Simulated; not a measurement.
# Two self-consistent states of CuO, rocksalt type, part 2 of 2

An SCF can end in more than one state. Here CuO, rocksalt type, a structure type of another compound, with these elements put in, is run from each state found earlier: which lies lowest, and what else changes?

DFT, r2SCAN, with U_eff = 4.43 eV on Cu d, plane waves, PAW.

### Step 4. Run from state B

Input file input.yaml:

```yaml
crystal:
  lattice:
    - [4.19703068, 2.09851534, 2.09851534]
    - [2.09851534, 4.19703068, 2.09851534]
    - [2.09851534, 2.09851534, 4.19703068]
  atoms:
    - { symbol: Cu, position: [0.0, 0.0, 0.0], spin: 1.0 }
    - { symbol: Cu, position: [0.5, 0.5, 0.5], spin: 1.0 }
    - { symbol: O, position: [0.25, 0.25, 0.25] }
    - { symbol: O, position: [0.75, 0.75, 0.75] }
  symmetry: { detect: false, time_reversal: true }
kpoints:
  mp_grid: { grid: [7, 7, 7], shift: [0, 0, 0] }
  band_path:
    path:
      - [0.0, 0.0, 0.0]
      - [0.5, 1.0, 0.5]
      - [0.875, 1.25, 0.875]
      - [1.125, 1.125, 0.75]
      - [0.0, 0.0, 0.0]
      - [1.0, 1.0, 1.0]
      - [1.0, 1.25, 0.75]
      - [0.5, 1.0, 0.5]
    npoints: 8
magnetization:
  spin_polarized: true
scf:
  occupations: { method: fermi_dirac }
  lower_state_search: "off"
  max_iter: 200
hamiltonian:
  pseudopotentials: { kind: paw }
  xc: r2scan
  hubbard:
    projectors: all-electron-ortho-atomic
    sites: [{ species: Cu, l: d, u_eff: 4.43 }]
basis:
  ecutwfc: 500
  fft_grid_basis: typed
output:
  forces: true
  stress: true
  eigenvalues: true
  bader: true
  populations: true
  elf: true
  write_potential: true
  volumetric_format: npy
  dos:
    e_range: [-12, 8]
    de: 0.05
    projected: { site_lists: { Cu: [Cu], O: [O] } }
checkpoint:
  read: saved_state
```

Log:

```text
Warning: RAYON_NUM_THREADS=1 ignored (pool sized by the plan → 1); use --threads N
Cu: projections on atomic orbitals take those of the free atom [Ne] 3s2 3p6 3d10 4s1, of charge +0.00 (hamiltonian.pseudopotentials.projection_atoms); the dataset's partial waves leave at most 2.0e-6 of an orbital's norm unspanned inside its sphere
O: projections on atomic orbitals take those of the free atom [He] 2s2 2p4, of charge +0.00 (hamiltonian.pseudopotentials.projection_atoms); the dataset's partial waves leave at most 1.9e-8 of an orbital's norm unspanned inside its sphere
Engine: dft, aarch64-unknown-linux-gnu
Pseudopotentials: kind: paw
Pseudopotential: Cu, paw, valence charge 19, recommended cutoff 500 eV (meta_gga), Cu.paw
Pseudopotential: O, paw, valence charge 6, recommended cutoff 500 eV (meta_gga), O.paw
Functional definition: r2SCAN
  parameter k0 = 0.174
  parameter k1 = 0.065
  parameter a1 = 4.9479
  exchange = r2scan_x(k0 = k0, k1 = k1, a1 = a1)
  correlation = r2scan_c
Crystal: 4 atoms, lattice volume = 36.965 Å³
Basis set: ecut = 500 eV, 923 PW (Γ), exchange–correlation on 160×160×160 points (64 copies of the dense FFT grid, shifted against one another)
Bands: 32, of which v1, the nominal top of the filled ones, is band 25 counted from 1 (24 counted from 0)
Symmetry: 1 space group operations
k-points: 172 of 343 (time reversal used)
Non-local potential: Cu, projectors of the file, l = 0: 3, l = 1: 2, l = 2: 3, l = 3: 1
Non-local potential: O, projectors of the file, l = 0: 2, l = 1: 2, l = 2: 1
PAW form: soft (Blöchl's): semilocal exchange-correlation on the pseudo side does not see the compensation charge
PAW frozen core: Cu, regenerated for the run's functional (the file was generated under x = pbe(κ = 0.804, μ = 0.2195149727645171), c = pbe(β = 0.06672455060314922))
PAW frozen core: O, regenerated for the run's functional (the file was generated under x = pbe(κ = 0.804, μ = 0.2195149727645171), c = pbe(β = 0.06672455060314922))
PAW one-centre angular grid: Cu, 590 points (default); XC on 160 Gauss nodes
PAW one-centre angular grid: O, 302 points (default); XC on 160 Gauss nodes
Initial density: read from a saved state, or passed on in memory by an earlier SCF of this step, an earlier step, the calling program or the single point that the run made first
Starting moments: Σ|m| = 2 μB on 2 of 4 sites; this step starts from the density that it was given
Initial wavefunctions: pseudopotential atomic-orbital guess
Functional: x = r2scan, c = r2scan; τ floored in thin density (d = 2e-4 eV/Å³)
iter 1 solved again at ethr=1.60e-5 eV; its pass at ethr=3.10e-3 eV (dr2=8.01e-3 eV) is discarded
SCF iter   1: F=-14395.065230 eV  HF=-14394.765660 eV  |F-HF|=3.00e-1  |Δ(HF+E_count)|=         —  Δρ=1.45e-2 (↑6.60e-3 ↓1.45e-2)  dr2=8.11e-3  dr2_τ=1.19e-3  dr2_m=1.67e-2  M=1.996 μB ∫|m|=2.086 μB  β_m=0.30  ethr=1.60e-5  ⟨swp⟩=2.2  Hψ=58113  notcnv=0
preconditioner: auto → Kerker (q_TF=auto, 2.869 Å⁻¹)  [metal: Δε(μ)=0.206 eV  Ē_g=15.677 eV  σ=0.100 eV  W_gap=0.46  n_scr=16 (ndim 8)  ℏωp=35.6 eV  f_vac=0.005  D(μ)=0.11/eV (n_scr^D=0)]
spin=Collinear: Kerker preconditioning applied to the charge; magnetization (m = ρ↑ − ρ↓) channel mixes plain (no charge-response kernel on spin).
SCF iter   2: F=-14395.072876 eV  HF=-14394.985106 eV  |F-HF|=8.78e-2  |Δ(HF+E_count)|=   2.19e-1  Δρ=1.04e-2 (↑4.77e-3 ↓1.04e-2)  dr2=3.63e-3  dr2_τ=2.67e-3  dr2_m=8.43e-3  M=1.996 μB ∫|m|=2.082 μB  β_m=1.00  ethr=1.60e-5  ⟨swp⟩=2.0  Hψ=22016  notcnv=0  κ⁻¹=1.0e0(r=1)
SCF iter   3: F=-14395.076738 eV  HF=-14395.069783 eV  |F-HF|=6.96e-3  |Δ(HF+E_count)|=   8.47e-2  Δρ=2.84e-3 (↑2.74e-3 ↓2.84e-3)  dr2=7.07e-4  dr2_τ=3.00e-4  dr2_m=1.44e-5  M=1.996 μB ∫|m|=2.078 μB  β_m=1.00  ethr=7.27e-6  ⟨swp⟩=2.0  Hψ=23474  notcnv=0  defer=2  κ⁻¹=2.1e-1(r=2)
SCF iter   4: F=-14395.077001 eV  HF=-14395.076940 eV  |F-HF|=6.09e-5  |Δ(HF+E_count)|=   7.16e-3  Δρ=2.28e-4 (↑2.01e-4 ↓2.28e-4)  dr2=1.27e-5  dr2_τ=2.23e-6  dr2_m=5.05e-7  M=1.996 μB ∫|m|=2.078 μB  β_m=1.00  ethr=1.41e-6  ⟨swp⟩=2.0  Hψ=21044  notcnv=0  defer=2  κ⁻¹=1.2e-2(r=3)
SCF iter   5: F=-14395.077010 eV  HF=-14395.077003 eV  |F-HF|=7.01e-6  |Δ(HF+E_count)|=   6.25e-5  Δρ=1.33e-4 (↑1.01e-4 ↓1.33e-4)  dr2=7.01e-6  dr2_τ=2.22e-7  dr2_m=2.99e-7  M=1.996 μB ∫|m|=2.078 μB  β_m=1.20  ethr=2.53e-8  ⟨swp⟩=2.0  Hψ=16856  notcnv=0  defer=2
Mixer restart at iter 5: flushing history
spin-set hold released at iteration 5 (site moments contracting): the magnetisation degrees of freedom join the quasi-Newton model from the next iteration; the mixer history was flushed
SCF iter   6: F=-14395.077011 eV  HF=-14395.077007 eV  |F-HF|=4.28e-6  |Δ(HF+E_count)|=   4.21e-6  Δρ=9.61e-5 (↑8.33e-5 ↓9.61e-5)  dr2=4.71e-6  dr2_τ=1.11e-7  dr2_m=4.40e-8  M=1.996 μB ∫|m|=2.078 μB  β_m=1.20  ethr=1.40e-8  ⟨swp⟩=1.0  Hψ=11006  notcnv=0  defer=2  κ⁻¹=1.0e0(r=1)
SCF iter   7: F=-14395.077013 eV  HF=-14395.077013 eV  |F-HF|=1.99e-7  |Δ(HF+E_count)|=   6.45e-6  Δρ=4.40e-5 (↑2.73e-5 ↓4.40e-5)  dr2=1.07e-6  dr2_τ=8.67e-9  dr2_m=3.28e-8  M=1.996 μB ∫|m|=2.077 μB  β_m=1.20  ethr=9.41e-9  ⟨swp⟩=2.0  Hψ=16483  notcnv=0  defer=2  κ⁻¹=3.8e-2(r=2)
SCF iter   8: F=-14395.077014 eV  HF=-14395.077014 eV  |F-HF|=1.47e-7  |Δ(HF+E_count)|=   3.36e-7  Δρ=3.10e-5 (↑2.87e-5 ↓3.10e-5)  dr2=7.13e-7  dr2_τ=9.37e-9  dr2_m=2.42e-9  M=1.996 μB ∫|m|=2.077 μB  β_m=1.20  ethr=2.14e-9  ⟨swp⟩=1.8  Hψ=13524  notcnv=0  defer=2  κ⁻¹=2.0e-2(r=3)
SCF iter   9: F=-14395.077014 eV  HF=-14395.077014 eV  |F-HF|=1.71e-7  |Δ(HF+E_count)|=   2.78e-7  Δρ=1.82e-5 (↑1.73e-5 ↓1.82e-5)  dr2=1.71e-7  dr2_τ=3.93e-9  dr2_m=2.75e-9  M=1.996 μB ∫|m|=2.077 μB  β_m=1.20  ethr=1.43e-9  ⟨swp⟩=2.0  Hψ=16051  notcnv=0  defer=2  κ⁻¹=7.2e-3(r=4)
SCF iter  10: F=-14395.077014 eV  HF=-14395.077014 eV  |F-HF|=5.81e-8  |Δ(HF+E_count)|=   2.19e-7  Δρ=1.13e-5 (↑8.08e-6 ↓1.13e-5)  dr2=4.15e-8  dr2_τ=6.43e-10  dr2_m=2.08e-9  M=1.996 μB ∫|m|=2.077 μB  ethr=2.00e-10  ⟨swp⟩=7.8  Hψ=64230  notcnv=0
SCF 1 converged in 10 iterations: F = -14395.077014 eV  dr2 = 4.15e-8
NSCF: frozen V_eff on 57 k-points
this state was not tested for a lower state beside it, because the mixer in use, unlike msr1, does not test its closes by its own steps (another_mixer; see scf.mixing.algorithm and scf.lower_state_search)
SCF converged after 10 iterations
Magnetization: 1.9964 μB (25.9982 up, 24.0018 down)
Absolute magnetization: 2.0649 μB (∫|ρ↑−ρ↓|, with the PAW one-centre terms)
Spin contamination: 0.0044 ħ² per cell (⟨S²⟩ above its minimum at these occupations)
Per-site moments (μB) at R_I (Å): [(0.7234934199090017, 0.8656375777499999), (0.7234940300862639, 0.8656375777500002), (0.27388556145382725, 0.8656375777500002), (0.27388556851947665, 0.8656375777499999)]
Free energy (F): -14395.077014 eV
Harris-Foulkes:  -14395.077014 eV  (|F-HF|=5.81e-8)
Internal energy: -14395.072077 eV  (E = F + TS)
E sigma→0 (E₀):  -14395.074545 eV
Entropy (-TS):   -0.004938 eV (-1.234 meV/atom)
Fermi energy:    13.249105 eV
--- Per-component energies (eV) ---
  E_band       = -882.140450
  E_kinetic    = 943.200326
  E_local      = -9087.952770  (includes V_loc(G=0)·N_el)
  E_nonlocal   = 888.467974
  E_hartree    = 3942.934909
  E_xc         = -311.880977
  E_vxc        = -455.020846  (∫ρ·V_xc dr)
  E_hubbard    = 1.201815  (on-site DFT+U / exact-exchange correction)
  E_vhub       = -38.751196  (the Hubbard potential's part of the band-sum identity)
  E_paw        = -3673.024405  (= ΣΔE_a)
  E_vpaw       = -1047.803295  (= ΣTr[D̂ρ^β])
  E_aug_tail   = 0.002256  (compensation charges beyond the density's cutoff)
  E_vtau       = 29.860007  (kinetic-family band-sum trace: ∫τ·v_τ [+ j·A + Jᵃ·Aᵃ] dr)
  E_ewald      = -7097.355107
  E_core_change = -0.666098  (= ΣΔE_core)
  E_smearing   = -0.004938  (= −TS)
  E_closure    = -0.000000  (closes the sum)
  Σ components = -14395.077014   (vs F -14395.077014, Δ=0.00e0)
--- Forces (eV/Å), atoms counted from 1 ---
  atom   1  Cu    -0.00000001    -0.00000003    -0.00000004
  atom   2  Cu     0.00000002    -0.00000000     0.00000002
  atom   3  O     -0.00002685    -1.12321987     1.12324344
  atom   4  O      0.00002685     1.12321986    -1.12324339
  max |Σ_I F_I| component: 3.33e-8 eV/Å
--- Stress (GPa, compression-positive) ---
        6.978347      -0.028835      -0.028826
       -0.028981       1.659086       0.018258
       -0.028983       0.018240       1.659307
  P = ⅓ Tr σ = 3.4322 GPa (34.322 kbar)
--- Band table (eV; the first three rows and the last of 344) ---
  k-point 0 ↑: bands = ["-103.8528", "-103.8520", "-60.6532", "-60.6489", "-59.4159", "-59.4090", "-58.8793", "-58.8747", "-7.3549", "-6.0350", "4.8599", "5.7269", "5.8945", "7.5348", "7.6718", "7.7396", "7.8188", "7.9237", "8.4565", "8.5710", "9.6298", "10.8829", "10.8836", "10.9325", "12.7567", "12.8946", "15.4070", "19.7853", "23.9778", "27.9911", "28.0228", "32.5212"]
  k-point 1 ↑: bands = ["-103.8521", "-103.8518", "-60.6540", "-60.6500", "-59.4163", "-59.4099", "-58.8803", "-58.8760", "-7.1576", "-6.0449", "5.1809", "5.8713", "5.9404", "7.1565", "7.5889", "7.6503", "7.7481", "7.8801", "8.3951", "8.5349", "9.5827", "10.2977", "11.0238", "11.2324", "11.8408", "12.6406", "16.6856", "20.8925", "23.5942", "26.6077", "28.4954", "29.2960"]
  k-point 2 ↑: bands = ["-103.8518", "-103.8510", "-60.6560", "-60.6524", "-59.4167", "-59.4123", "-58.8826", "-58.8786", "-6.6876", "-6.0403", "5.6219", "5.8512", "6.2994", "6.6192", "7.0888", "7.3586", "7.9067", "8.0015", "8.3628", "8.4937", "9.5383", "9.8229", "10.1716", "11.2113", "11.6843", "12.1635", "18.9361", "22.6497", "22.9473", "25.0361", "26.4930", "28.1630"]
  k-point 171 ↓: bands = ["-102.5106", "-102.5103", "-58.5144", "-58.5112", "-58.3731", "-58.3711", "-58.2285", "-58.2254", "-5.6203", "-5.4161", "5.8720", "6.6876", "7.2474", "7.4107", "8.3052", "8.4604", "8.5678", "8.9905", "9.6728", "9.8859", "10.3094", "10.5270", "11.8151", "12.2775", "13.9329", "14.8122", "20.9544", "22.1178", "23.5942", "24.9666", "26.0778", "26.2149"]
Occupation matrices written to <dir>
--- Löwdin populations: 4 sites ---
  site symbol       q [e]    m [muB]
     0     Cu     17.8009     0.6662
     1     Cu     17.8009     0.6662
     2      O      7.0687     0.3286
     3      O      7.0687     0.3286
  spilling = 0.005216 (of n_electrons = 50.000000)
--- Bader charges: 4 sites ---
  site symbol  charge [e]  shift [e]    m [muB]
     0     Cu      1.2172     0.0036     0.7231
     1     Cu      1.2172     0.0036     0.7231
     2      O     -1.2172     0.0036     0.2752
     3      O     -1.2172     0.0036     0.2752
  estimated error of the sums over rays = 4.2e-4 e
```

It took 2.7 min on 1 thread of an Arm CPU, shared host; peak memory 1.1 GiB.

### Step 5. What state B looks like

States per cell by energy window, from dos.tsv and pdos.tsv (tetrahedra; eV from the Fermi level):

```tsv
from	to	total	up	down	Cu d	O p
-9.0	-8.0	0.07	0.07	0.00	0.03	0.03
-8.0	-7.0	3.20	2.52	0.68	1.93	1.05
-7.0	-6.0	4.32	2.69	1.63	2.64	1.51
-6.0	-5.0	5.14	2.43	2.71	4.23	0.84
-5.0	-4.0	5.38	2.43	2.96	4.65	0.64
-4.0	-3.0	4.81	2.36	2.45	2.51	1.96
-3.0	-2.0	3.02	1.47	1.56	1.00	1.88
-2.0	-1.0	2.43	1.30	1.13	0.84	1.48
-1.0	0.0	1.63	0.75	0.89	0.58	0.99
0.0	1.0	0.71	0.00	0.71	0.53	0.14
1.0	2.0	1.29	0.00	1.29	0.82	0.42
2.0	3.0	0.01	0.01	0.00	0.00	0.00
3.0	4.0	0.06	0.04	0.02	0.00	0.01
```

On the mesh the valence top lies at -0.15 eV and the conduction bottom at 0.07 eV on this scale.

By element, from the tables in the log (a charge is positive for electrons lost): Löwdin charges also hold the electrons that the projection spills.

```tsv
element	atoms	Bader charge (e)	Bader volume (Å³)	Löwdin charge (e)	Bader moment, size (μB)
Cu	2	+1.22	8.4	+1.20	0.72
O	2	-1.22	10.1	-1.07	0.28
```

The Löwdin projection spills 0.5 % of the electrons and depends on the orbitals chosen; where it disagrees with Bader's partition, neither is an observable.

Occupation eigenvalues of the Hubbard shells:

```tsv
atom	shell	spin	eigenvalues
Cu1	d	up	0.99 0.99 1.00 1.00 1.00
Cu1	d	down	0.34 0.97 1.00 1.00 1.00
Cu2	d	up	0.99 0.99 1.00 1.00 1.00
Cu2	d	down	0.34 0.97 1.00 1.00 1.00
```

The main site moments: Cu1 up, Cu2 up.

### Step 6. Results

The summary covers parts 1 to 2.

```tsv
state	free energy (meV/atom)	largest site moment (μB)	size of the net moment (μB/cell)	gap (eV)	pressure (GPa)	largest force (eV/Å)	SCF cycles
A	4.8	0.70	0.00	0.62	3.4	1.71	15
B	0.0	0.72	2.00	0.22	3.4	1.59	10
```

State B wins by 4.8 meV per atom over A. The atoms are far from rest (forces to 1.7 eV/Å), so order and character hold for this geometry alone. Gaps that take in a band path and gaps read on the mesh alone aren't sampled alike. Every run converged, so convergence alone does not show that a state is the lowest.

Limits of this run: a band edge lies within two smearing widths of the Fermi level; the gap is not wide against the smearing.
